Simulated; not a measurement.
This is a relaxation of cell and atoms with the program on HfSTe (Janus 2H monolayer); the level of theory is PBEsol. It starts from the PBE minimum.

```yaml
crystal:
  lattice:
    - [3.7214466069, 0.0, 0.0]
    - [-1.8607233034, 3.2228673004, 0.0]
    - [0.0, 0.0, 31.4195470384]
  atoms:
    - { symbol: Hf, position: [0.3333333333, 0.6666666667, 0.292847293] }
    - { symbol: S, position: [0.6666666667, 0.3333333333, 0.3371178819] }
    - { symbol: Te, position: [0.6666666667, 0.3333333333, 0.2293724842] }
  periodic: [true, true, false]
kpoints:
  mp_grid: { grid: [12, 12, 1] }
hamiltonian:
  xc: pbesol
scf:
  occupations: { method: fermi_dirac, width: 0.02 }
relax:
  f_tol: 0.005
  cell: {}
output:
  write_density: true
  write_potential: true
  elf: true
  volumetric_format: npy
```

The trajectory has 5 recorded frames, each with fractional positions and then forces in eV/Å along x, y and z. Some frames, the last among them, repeat a geometry solved again on a basis re-selected at its cell; pressure is positive in compression.

Step 1: energy 0.0 meV/atom from step 1, largest force component 0.314 eV/Å; a = 3.721 Å, b = 3.721 Å, c = 31.420 Å, α = 90.00°, β = 90.00°, γ = 120.00°
```
Hf 0.3333 0.6667 0.2928     0.000   0.000   0.014
S  0.6667 0.3333 0.3371     0.000   0.000  -0.314
Te 0.6667 0.3333 0.2294     0.000   0.000   0.300
```

Step 2: energy -5.8 meV/atom from step 1, largest force component 0.524 eV/Å; a = 3.664 Å, b = 3.664 Å, c = 31.420 Å, α = 90.00°, β = 90.00°, γ = 120.00°
```
Hf 0.3333 0.6667 0.2925     0.000   0.000   0.337
S  0.6667 0.3333 0.3362     0.000   0.000   0.187
Te 0.6667 0.3333 0.2307     0.000   0.000  -0.524
```

Step 3: energy -10.3 meV/atom from step 1, largest force component 0.023 eV/Å; a = 3.652 Å, b = 3.652 Å, c = 31.420 Å, α = 90.00°, β = 90.00°, γ = 120.00°
```
Hf 0.3333 0.6667 0.2928     0.000   0.000   0.013
S  0.6667 0.3333 0.3371     0.000   0.000  -0.023
Te 0.6667 0.3333 0.2294     0.000   0.000   0.011
```

Step 4: energy -10.3 meV/atom from step 1, largest force component 0.003 eV/Å; a = 3.652 Å, b = 3.652 Å, c = 31.420 Å, α = 90.00°, β = 90.00°, γ = 120.00°
```
Hf 0.3333 0.6667 0.2929     0.000   0.000  -0.003
S  0.6667 0.3333 0.3370     0.000   0.000   0.001
Te 0.6667 0.3333 0.2295     0.000   0.000   0.002
```

Step 5: energy -10.1 meV/atom from step 1, largest force component 0.003 eV/Å; a = 3.652 Å, b = 3.652 Å, c = 31.420 Å, α = 90.00°, β = 90.00°, γ = 120.00°
```
Hf 0.3333 0.6667 0.2929     0.000   0.000  -0.003
S  0.6667 0.3333 0.3370     0.000   0.000   0.001
Te 0.6667 0.3333 0.2295     0.000   0.000   0.002
```

In 4 steps the area changed by -3.7 %; between the first SCF and the last, each on a basis chosen for its cell, the energy fell by 10.1 meV an atom. Final cell: the sheet's in-plane cell has a = 3.652 Å, b = 3.652 Å (γ = 120.0°), and its outermost atoms lie 3.38 Å apart along the normal. Around Hf lie 3 S at 2.52 Å and 3 Te at 2.90 Å; around S lie 3 Hf at 2.52 Å; around Te lie 3 Hf at 2.90 Å.

Run as `dft run input.yaml --threads 4 --pin off --max-ram 5529MiB --backend cpu --events-out ev --progress --plain --runs-dir out`. It took 32 s on 4 threads of Arm Neoverse V1, on a shared host; peak host memory 0.71 GiB.

Computed, not measured; no magnetism was allowed, and whether the structure is a known phase isn't checked.
